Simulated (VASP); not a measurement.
# ZrO2 in VASP: one cell, several levels of theory, part 2 of 2

VASP 6.6.1, plane waves, PAW. The steps go on from the part before.

## 3. Single point with r2SCAN

Input file INCAR:

```
ENCUT = 520.000000
SIGMA = 0.010000
EDIFF = 1.00e-07
ALGO = Normal
METAGGA = R2SCAN
PREC = Accurate
IBRION = -1
ISIF = 2
ISMEAR = 0
NBANDS = 19
NELM = 120
NSW = 0
LASPH = .TRUE.
LCHARG = .FALSE.
LWAVE = .FALSE.
LREAL = .FALSE.
```

Input file KPOINTS:

```
KPOINTS created by Atomic Simulation Environment
0
Gamma
8 8 8
0 0 0
```

Input file KPOINTS_OPT:

```
special points
6
Reciprocal
0.0000000000 0.0000000000 0.0000000000 1
0.5000000000 0.0000000000 0.5000000000 1
0.6250000000 0.2500000000 0.6250000000 1
0.3750000000 0.3750000000 0.7500000000 1
0.5000000000 0.5000000000 0.5000000000 1
0.5000000000 0.2500000000 0.7500000000 1
```

Input file POSCAR:

```
Zr O
 1.0000000000000000
     0.0000000000000000    2.5447135875000000    2.5447135875000000
     2.5892460753000002    0.0000000000000000    2.5447135875000000
     2.5892460753000002    2.5447135875000000    0.0000000000000000
 Zr  O
   1   2
Cartesian
  0.0000000000000000  0.0000000000000000  0.0000000000000000
  1.2946230376500001  1.2723567937499998  1.2723567937500000
  3.8838691129500003  3.8170703812499998  3.8170703812499998
```

Launch:

```bash
$ mpirun -np 1 vasp_std
```

Printed to the terminal (iteration lines stand in OSZICAR):

```text
POSCAR found type information on POSCAR ZrO
 POSCAR found :  2 types and       3 ions
 -----------------------------------------------------------------------------
|                                                                             |
|                                                                             |
|     You enforced a specific xc type in the INCAR file but a different       |
|     I HOPE YOU KNOW WHAT YOU ARE DOING!                                     |
|                                                                             |
 -----------------------------------------------------------------------------

 LDA part: xc-table for (None), standard interpolation
 POSCAR, INCAR and KPOINTS ok, starting setup
 FFT: planning ... GRIDC
 FFT: planning ... GRID_SOFT
 FFT: planning ... GRID
 WAVECAR not read
 entering main loop
 Start KPOINTS_OPT (optional k-point list driver)
k-point batch [1-6\6]
```

OSZICAR:

```text
N       E                     dE             d eps       ncg     rms          rms(c)
DAV:   1     0.159235081648E+03    0.15924E+03   -0.14458E+04  2242   0.132E+03
DAV:   2    -0.519092437521E+02   -0.21114E+03   -0.20462E+03  2764   0.354E+02
DAV:   3    -0.616550789420E+02   -0.97458E+01   -0.96719E+01  3312   0.703E+01
DAV:   4    -0.619113824200E+02   -0.25630E+00   -0.25522E+00  3080   0.917E+00
DAV:   5    -0.619150125050E+02   -0.36301E-02   -0.36296E-02  2726   0.101E+00    0.241E+01
DAV:   6    -0.456435892163E+02    0.16271E+02   -0.14770E+01  2665   0.364E+01    0.654E+00
DAV:   7    -0.458154352392E+02   -0.17185E+00   -0.12834E+00  2707   0.886E+00    0.442E+00
DAV:   8    -0.458620062345E+02   -0.46571E-01   -0.45233E-01  2434   0.514E+00    0.157E+00
DAV:   9    -0.458407297031E+02    0.21277E-01   -0.12375E-01  2497   0.265E+00    0.580E-01
DAV:  10    -0.458410317355E+02   -0.30203E-03   -0.13039E-02  2461   0.113E+00    0.563E-01
DAV:  11    -0.458407711947E+02    0.26054E-03   -0.31942E-03  2474   0.530E-01    0.407E-02
DAV:  12    -0.458407725782E+02   -0.13835E-05   -0.14597E-04  2677   0.109E-01    0.770E-02
DAV:  13    -0.458407734897E+02   -0.91141E-06   -0.30076E-05  2491   0.581E-02    0.527E-03
DAV:  14    -0.458407730888E+02    0.40083E-06   -0.35585E-06  2865   0.133E-02    0.261E-03
DAV:  15    -0.458407735647E+02   -0.47588E-06   -0.14450E-07  1806   0.322E-03    0.269E-03
DAV:  16    -0.458407735849E+02   -0.20199E-07   -0.84602E-08  1493   0.225E-03
   1 F= -.45840774E+02 E0= -.45840774E+02  d E =0.000000E+00
       N       E                     dE             ncg
DAV:   1     0.225484491067E+04   -0.45971E+04      228
DAV:   2     0.997676200124E+03   -0.12572E+04      271
DAV:   3     0.939235734231E+03   -0.58440E+02      327
DAV:   4     0.938453646549E+03   -0.78209E+00      278
DAV:   5     0.938432418304E+03   -0.21228E-01      308
DAV:   6     0.938432028397E+03   -0.38991E-03      281
DAV:   7     0.938432014243E+03   -0.14154E-04      306
DAV:   8     0.938432013693E+03   -0.54951E-06      201
DAV:   9     0.938432013667E+03   -0.26220E-07      161
```

From OUTCAR:

```text
k-points           NKPTS =     59   k-points in BZ     NKDIM =     59   number of bands    NBANDS=     19

   NELECT =      24.0000    total number of electrons

   dimension x,y,z NGX =    28 NGY =   28 NGZ =   28
   dimension x,y,z NGXF=    56 NGYF=   56 NGZF=   56

  energy-cutoff  :      520.00
  volume of cell :       33.53
      direct lattice vectors                 reciprocal lattice vectors
     0.000000000  2.544713587  2.544713587    -0.193106405  0.196485767  0.196485767
     2.589246075  0.000000000  2.544713587     0.193106405 -0.196485767  0.196485767
     2.589246075  2.544713587  0.000000000     0.193106405  0.196485767 -0.196485767

 k-points in reciprocal lattice and weights: KPOINTS created by Atomic Simulation Env
   0.00000000  0.00000000  0.00000000       0.002
   0.12500000  0.00000000  0.00000000       0.016
   0.25000000  0.00000000  0.00000000       0.016
   0.37500000  0.00000000  0.00000000       0.016
   0.50000000  0.00000000  0.00000000       0.008
   0.12500000  0.12500000  0.00000000       0.008
   0.25000000  0.12500000  0.00000000       0.031
   0.37500000  0.12500000  0.00000000       0.031
[... 51 more k-points ...]

 E-fermi :   7.0389

 k-point     1 :       0.0000    0.0000    0.0000
  band No.  band energies     occupation
      1     -42.9501      2.00000
      2     -20.0452      2.00000
      3     -20.0452      2.00000
      4     -20.0353      2.00000
      5     -12.3876      2.00000
      6      -9.9140      2.00000
      7       1.5033      2.00000
      8       1.5033      2.00000
      9       1.5210      2.00000
     10       6.0364      2.00000
     11       6.2592      2.00000
     12       6.2592      2.00000
     13      10.4583      0.00000
     14      10.6192      0.00000
     15      13.7796      0.00000
     16      16.4798      0.00000
     17      16.4799      0.00000
     18      16.4804      0.00000
     19      21.7172      0.00000

 k-point     2 :       0.1250    0.0000    0.0000
  band No.  band energies     occupation
      1     -42.9436      2.00000
      2     -20.1515      2.00000
      3     -20.0543      2.00000
      4     -20.0487      2.00000
      5     -12.1753      2.00000
      6     -10.0608      2.00000
      7       1.6565      2.00000
      8       1.6617      2.00000
      9       1.9178      2.00000
     10       5.7411      2.00000
     11       5.9358      2.00000
     12       5.9923      2.00000
     13      10.7341      0.00000
     14      10.8688      0.00000
     15      14.2354      0.00000
     16      15.9735      0.00000
     17      16.2485      0.00000
     18      16.2576      0.00000
     19      21.4739      0.00000

 k-point     3 :       0.2500    0.0000    0.0000
  band No.  band energies     occupation
      1     -42.9279      2.00000
      2     -20.3975      2.00000
      3     -20.0762      2.00000
      4     -20.0736      2.00000
      5     -11.7190      2.00000
      6     -10.3265      2.00000
      7       2.0208      2.00000
      8       2.0395      2.00000
      9       2.8852      2.00000
     10       5.0739      2.00000
     11       5.4118      2.00000
     12       5.4948      2.00000
     13      11.1574      0.00000
     14      11.2161      0.00000
     15      13.9383      0.00000
     16      15.8236      0.00000
     17      15.8360      0.00000
     18      16.2792      0.00000
     19      20.8127      0.00000

 k-point     4 :       0.3750    0.0000    0.0000
  band No.  band energies     occupation
      1     -42.9122      2.00000
      2     -20.6231      2.00000
      3     -20.0982      2.00000
      4     -20.0979      2.00000
      5     -11.4596      2.00000
      6     -10.3513      2.00000
      7       2.3690      2.00000
      8       2.4308      2.00000
      9       3.8108      2.00000
     10       4.4776      2.00000
     11       5.1185      2.00000
     12       5.1592      2.00000
     13      11.2121      0.00000
     14      11.2443      0.00000
     15      13.2631      0.00000
     16      15.6087      0.00000
     17      15.6096      0.00000
     18      16.5892      0.00000
     19      20.9650      0.00000

 k-point     5 :       0.5000    0.0000    0.0000
  band No.  band energies     occupation
      1     -42.9057      2.00000
      2     -20.7116      2.00000
      3     -20.1083      2.00000
      4     -20.1068      2.00000
      5     -11.4483      2.00000
      6     -10.2523      2.00000
      7       2.5004      2.00000
      8       2.5881      2.00000
      9       4.1690      2.00000
     10       4.2477      2.00000
     11       5.0585      2.00000
     12       5.0706      2.00000
     13      11.1050      0.00000
     14      11.1754      0.00000
     15      13.1784      0.00000
     16      15.5813      0.00000
     17      15.5843      0.00000
     18      16.2358      0.00000
     19      21.5545      0.00000

 k-point     6 :       0.1250    0.1250    0.0000
  band No.  band energies     occupation
      1     -42.9413      2.00000
      2     -20.1678      2.00000
      3     -20.0711      2.00000
      4     -20.0586      2.00000
      5     -12.0967      2.00000
      6     -10.1198      2.00000
      7       1.6703      2.00000
      8       1.7073      2.00000
      9       2.1247      2.00000
     10       5.0845      2.00000
     11       6.0748      2.00000
     12       6.2966      2.00000
     13      10.6631      0.00000
     14      11.0185      0.00000
     15      14.4621      0.00000
     16      15.9384      0.00000
     17      15.9488      0.00000
     18      16.1884      0.00000
     19      21.5971      0.00000

 k-point     7 :       0.2500    0.1250    0.0000
  band No.  band energies     occupation
      1     -42.9286      2.00000
      2     -20.3494      2.00000
      3     -20.0983      2.00000
      4     -20.0873      2.00000
      5     -11.6953      2.00000
      6     -10.3679      2.00000
      7       1.9613      2.00000
      8       2.0093      2.00000
      9       2.9856      2.00000
     10       4.1888      2.00000
     11       5.8463      2.00000
     12       6.0601      2.00000
     13      10.9733      0.00000
     14      11.3318      0.00000
     15      14.4103      0.00000
     16      15.4969      0.00000
     17      15.6970      0.00000
     18      16.1722      0.00000
     19      21.3327      0.00000

 k-point     8 :       0.3750    0.1250    0.0000
  band No.  band energies     occupation
      1     -42.9129      2.00000
      2     -20.5579      2.00000
      3     -20.1394      2.00000
      4     -20.1154      2.00000
      5     -11.3375      2.00000
      6     -10.4891      2.00000
      7       2.3316      2.00000
      8       2.3519      2.00000
      9       3.6741      2.00000
     10       4.0325      2.00000
     11       5.4199      2.00000
     12       5.6085      2.00000
     13      11.1824      0.00000
     14      11.4258      0.00000
     15      13.5370      0.00000
     16      15.3031      0.00000
     17      15.3221      0.00000
     18      17.0138      0.00000
     19      21.1295      0.00000

 k-point     9 :       0.5000    0.1250    0.0000
  band No.  band energies     occupation
      1     -42.9034      2.00000
      2     -20.6726      2.00000
      3     -20.1795      2.00000
      4     -20.1225      2.00000
      5     -11.2997      2.00000
      6     -10.3555      2.00000
      7       2.3727      2.00000
      8       2.6579      2.00000
      9       3.6167      2.00000
     10       4.6564      2.00000
     11       5.0806      2.00000
     12       5.3709      2.00000
     13      11.1938      0.00000
     14      11.3017      0.00000
     15      13.2056      0.00000
     16      15.0900      0.00000
     17      15.3638      0.00000
     18      16.9843      0.00000
     19      21.6733      0.00000

 k-point    10 :      -0.3750    0.1250    0.0000
  band No.  band energies     occupation
      1     -42.9057      2.00000
      2     -20.6402      2.00000
      3     -20.1903      2.00000
      4     -20.1082      2.00000
      5     -11.2995      2.00000
      6     -10.3905      2.00000
      7       2.2400      2.00000
      8       2.7503      2.00000
      9       3.8067      2.00000
     10       4.4899      2.00000
     11       4.6536      2.00000
     12       5.7156      2.00000
     13      11.0223      0.00000
     14      11.4875      0.00000
     15      13.2794      0.00000
     16      14.9736      0.00000
     17      15.4848      0.00000
     18      17.1104      0.00000
     19      21.4910      0.00000

[... the tables of k-points 11 to 59 left out ...]

  Total       -1.9208240     -0.2820575     -0.2820575      0.0000000      0.0000000     -0.0000000
  in kB      -91.7734390    -13.4761898    -13.4761898      0.0000000      0.0000000     -0.0000000
  external PRESSURE =     -39.5752729 kB  Pullay stress =       0.0000000 kB

 POSITION                                       TOTAL-FORCE (eV/Angst)
 -----------------------------------------------------------------------------------
      0.00000      0.00000      0.00000        -0.000000      0.000000      0.000000
      1.29462      1.27236      1.27236         0.000000     -0.000000     -0.000000
      3.88387      3.81707      3.81707        -0.000000      0.000000      0.000000
 -----------------------------------------------------------------------------------
    total drift:                                0.000000      0.000000      0.000000

  FREE ENERGIE OF THE ION-ELECTRON SYSTEM (eV)
  ---------------------------------------------------
  free  energy   TOTEN  =       -45.8407735849 eV

  energy  without entropy=      -45.8407735849  energy(sigma->0) =      -45.84077358
```

Wall time 3.8 min (1 MPI rank of Intel Xeon Platinum 8488C, shared host); peak memory 0.19 GiB.

The levels at the points of KPOINTS_OPT are read from vasprun.xml.

Near the gap, in eV above the top of the last filled band v; c is the band after it:

| point | v−1 | v | c | c+1 |
| --- | --- | --- | --- | --- |
| Γ | -0.53 | -0.53 | 3.67 | 3.83 |
| X | -1.43 | 0.00 | 4.13 | 5.10 |
| U | -1.27 | -0.34 | 4.33 | 5.10 |
| K | -1.27 | -0.34 | 4.33 | 5.10 |
| L | -1.73 | -1.72 | 4.31 | 4.38 |
| W | -1.31 | -0.19 | 4.66 | 5.04 |

r2SCAN gives an indirect gap of 3.67 eV, from X to Γ; the least direct gap is 4.13 eV. Pressure: -3.96 GPa; the forces vanish within 0.01 eV/Å.

## 4. Results

This closing draws on all 2 parts.

| level | gap (eV) | pressure (GPa) |
| --- | --- | --- |
| PBE | 3.16 | -0.11 |
| r2SCAN | 3.67 | -3.96 |

In words: The gap runs from 3.16 eV (PBE) to 3.67 eV (r2SCAN). The pressure is highest with PBE (-0.1 GPa) and lowest with r2SCAN (-4.0 GPa), which orders the cells that they would relax to.
